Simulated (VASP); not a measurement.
Runs of VASP 6.6.1 on C. The structure is cubic, space group Im-3m (No. 229). Conventional cell: a = 2.349 Å, b = 2.349 Å, c = 2.349 Å, α = 90.00°, β = 90.00°, γ = 90.00°. C (site symmetry m-3m) is surrounded by 8 C at 2.03 Å. The cell was built by a generator and needn't be a form met in nature.

```tsv
task	cell	k mesh	cutoff (eV)	mesh quality	gap on the mesh (eV)	pressure (GPa)
single point	Im-3m, 6.48 Å³/atom	8 × 8 × 8	520	coarse	none	(a)
relaxation of cell and atoms	relaxed	32 × 32 × 32	600	not flagged	none	0.0
single point	Im-3m, 12.0 Å³/atom	8 × 8 × 8	520	coarse	none	-30.1
relaxation of cell and atoms	relaxed	8 × 8 × 8	600	coarse	none	-0.8
single point	Im-3m, 6.68 Å³/atom	32 × 32 × 32	520	not flagged	none	0.1
```

Alike in all rows: level PBE; potentials or basis VASP PAW PBE potentials, release 64 (C); no spin polarisation; smearing gaussian 0.1 eV.

Problem. Estimate the missing entries.

Solution. (a) 0.2.

Caveats: some runs use coarse meshes; the pressure on the cell as given is tens of GPa (some runs); the volume moved by over 15 % at a fixed basis, so the end points are rough (some runs).

A gap of «none» marks a metal or a gap under the smearing width.

Wall time of the runs: PBE single point (3 runs), 2.3 to 20 s each; PBE cell relaxation (2 runs), 14 to 27 s each. They ran on one MPI rank of Intel Xeon Platinum 8488C (Sapphire Rapids). Launch command: `mpirun -np 1 vasp_std > vasp.out`. Each time covers all that its run computed. The hosts were shared with other jobs.
